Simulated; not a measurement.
All numbers below come from DFT PBE, scalar-relativistic, plane waves, PAW. All cells share a 420 eV cutoff and Γ-centred k meshes spaced about 0.3 Å⁻¹ or finer (0.25 for metals, 2π included). No spin polarisation.

Temperature and zero-point effects are left out.

Compare these two cells of Cd5O2, each relaxed at this level.

A.

```cif
data_structure
_symmetry_space_group_name_H-M 'I4/mmm'
_symmetry_Int_Tables_number 139
_cell_length_a 3.3264
_cell_length_b 3.3264
_cell_length_c 22.9500
_cell_angle_alpha 90.000
_cell_angle_beta 90.000
_cell_angle_gamma 90.000
_cell_volume 253.95
loop_
_atom_site_label
_atom_site_type_symbol
_atom_site_symmetry_multiplicity
_atom_site_Wyckoff_symbol
_atom_site_fract_x
_atom_site_fract_y
_atom_site_fract_z
_atom_site_occupancy
Cd1 Cd 4 e 0.50000 0.50000 0.30320 1
Cd2 Cd 4 e 0.00000 0.00000 0.41216 1
Cd3 Cd 2 a 0.00000 0.00000 0.00000 1
O1 O 4 e 0.00000 0.00000 0.30284 1
```

B.

```cif
data_structure
_symmetry_space_group_name_H-M 'R-3m:H'
_symmetry_Int_Tables_number 166
_cell_length_a 3.7964
_cell_length_b 3.7964
_cell_length_c 34.8482
_cell_angle_alpha 90.000
_cell_angle_beta 90.000
_cell_angle_gamma 120.000
_cell_volume 434.96
loop_
_atom_site_label
_atom_site_type_symbol
_atom_site_symmetry_multiplicity
_atom_site_Wyckoff_symbol
_atom_site_fract_x
_atom_site_fract_y
_atom_site_fract_z
_atom_site_occupancy
Cd1 Cd 6 c 0.66667 0.33333 0.93958 1
Cd2 Cd 6 c 0.33333 0.66667 0.79740 1
Cd3 Cd 3 a 0.00000 0.00000 0.00000 1
O1 O 6 c 0.33333 0.66667 0.86738 1
```

Question: Which is lower in energy, and by how much?

Answer: A is lower, by 68 meV/atom. A has space group I4/mmm (No. 139), 18.1 Å³/atom and no gap on its mesh; B has space group R-3m (No. 166), 20.7 Å³/atom and no gap. Counting Cd atoms around O (those within 1.25 times the shortest such distance or 1.15 times the sum of covalent radii, 1.27 where that leaves under three; a plus sign parts nearer from farther groups), A has O 6 and B has O 3+1. The denser one is the lower, and pressure would at first widen the difference. Both come from trial cells of a structure search, whose lowest cell (P-3m1, 17.8 Å³/atom) lies 40 meV/atom below the lower of the two.

Trial moments fell under 0.15 μB along the way in I4/mmm and R-3m; another start might hold them. Cells relaxed within their symmetry can be saddle points. Some structure types and database cells were kept out of the candidates from the start, so a known form may be missing.

Wall time of the runs with 7 atoms in the input, where recorded: PBE single point (4 runs), 26 to 43 s each; PBE cell relaxation (3 runs), 72 s to 7.5 min each. They ran on one thread of Intel Xeon 6975P-C (Granite Rapids). Launch command: `dft run input.yaml --threads 1 --pin off --max-ram 2560MiB --backend cpu --events-out ev --progress --plain --runs-dir out`. This isn't a like-for-like benchmark. The hosts were shared with other jobs. The program was a development build.
